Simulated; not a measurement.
The guess for Sn5Ge2Se was made by a generator: species swapped into a database cell of Sr2H5Rh (I4mm, No. 107), with Ge on the Sr sites, Sn on the H sites and Se on the Rh sites. Its size is a rough estimate.

```yaml
crystal:
  lattice:
    - [-3.26526, 3.26526, 4.74584]
    - [3.26526, -3.26526, 4.74584]
    - [3.26526, 3.26526, -4.74584]
  atoms:
    - { symbol: Sn, position: [0.77278, 0.21575, 0.00000] }
    - { symbol: Sn, position: [0.21575, 0.21575, 0.44297] }
    - { symbol: Sn, position: [0.77278, 0.77278, 0.55703] }
    - { symbol: Sn, position: [0.21575, 0.77278, 0.00000] }
    - { symbol: Sn, position: [0.23950, 0.23950, 0.00000] }
    - { symbol: Ge, position: [0.74937, 0.24937, 0.50000] }
    - { symbol: Ge, position: [0.24937, 0.74937, 0.50000] }
    - { symbol: Se, position: [0.00769, 0.00769, 0.00000] }
```

Level of theory: DFT PBE, scalar-relativistic, plane waves, PAW. Cutoff 420 eV, Gaussian smearing, Γ-centred meshes. Cell and atoms relax first on a coarse mesh, the cell is then made exact in the group found at 0.06 to 0.08 Å, and last on a converged mesh; the steps can't lower the symmetry of their start. No spin polarisation.

A guess keeps its type if space group and coordination stay and the shape of the cell changes little (axis ratios within about 15 %, angles within 6°); the volume may change.

Task: Will the relaxed cell still be of the starting type?

Result: It doesn't keep its type. The symmetry stays I4mm (No. 107). The volume per atom grows by 4.3 %, from 25.3 to 26.4 Å³. The shortest distance goes from 2.05 Å (Sn–Se) to 2.90 Å (Sn–Se). The ratio c/a of the conventional cell changes by a factor of 0.86. Counting neighbours within 15 % of an atom's shortest distance, the start has Ge 10, Se 5, Sn 1 and the end Ge 4, Se 4, Sn 4/12. In detail, at the end around Sn on a site of symmetry m lie 1 Se at 2.90 Å, 2 Ge at 2.94 Å, 1 Sn at 3.13 Å, 5 Sn at 3.45–3.52 Å, 2 Ge at 3.69 Å and 1 Se at 3.75 Å; Ge has 4 Sn at 2.94 Å, 6 Sn at 3.57–3.69 Å and 2 Se at 3.70 Å; Se has 4 Sn at 2.90 Å, 4 Ge at 3.70 Å and 5 Sn at 3.75–3.89 Å; 1 more site not described.

```
Sn Ge Se
1.0
    -3.48184    3.48184    4.35276
     3.48184   -3.48184    4.35276
     3.48184    3.48184   -4.35276
Sn Ge Se
5 2 1
Direct
  0.77926 0.28424 0.00000
  0.28424 0.28424 0.50498
  0.77926 0.77926 0.49502
  0.28424 0.77926 0.00000
  0.30595 0.30595 0.00000
  0.71541 0.21541 0.50000
  0.21541 0.71541 0.50000
  0.85922 0.85922 0.00000
```

Formation energies are uncorrected and refer to the elements' standard structures at the same level. The references include grey tin.

Task: At what energy does it end?

Result: +0.09 eV/atom. A positive value: parting into the elements would lower its energy.

The last run used a 6×6×6 mesh for its 8-atom cell and Gaussian smearing of 0.10 eV. The reference form of Se is held partly by dispersion forces, which this level lacks. A later test with randomly moved atoms led to a structure 56 meV/atom lower, so this end is a saddle point or a shallow minimum. Another cell of the same search, in R-3m, lies 76 meV/atom lower, so this cell isn't the stable form at this level.

In counts of neighbours, a slash parts the counts of unlike sites.

Time and hardware: 3 of the runs behind this (PBE cell relaxation; inputs of 8 atoms) took 78 s to 13 min of wall time each, on one thread of Intel Xeon 6975P-C (Granite Rapids). Launch command: `dft run input.yaml --threads 1 --pin off --max-ram 2560MiB --backend cpu --events-out ev --progress --plain --runs-dir out`. The hosts were shared with other jobs. The program was a development build.
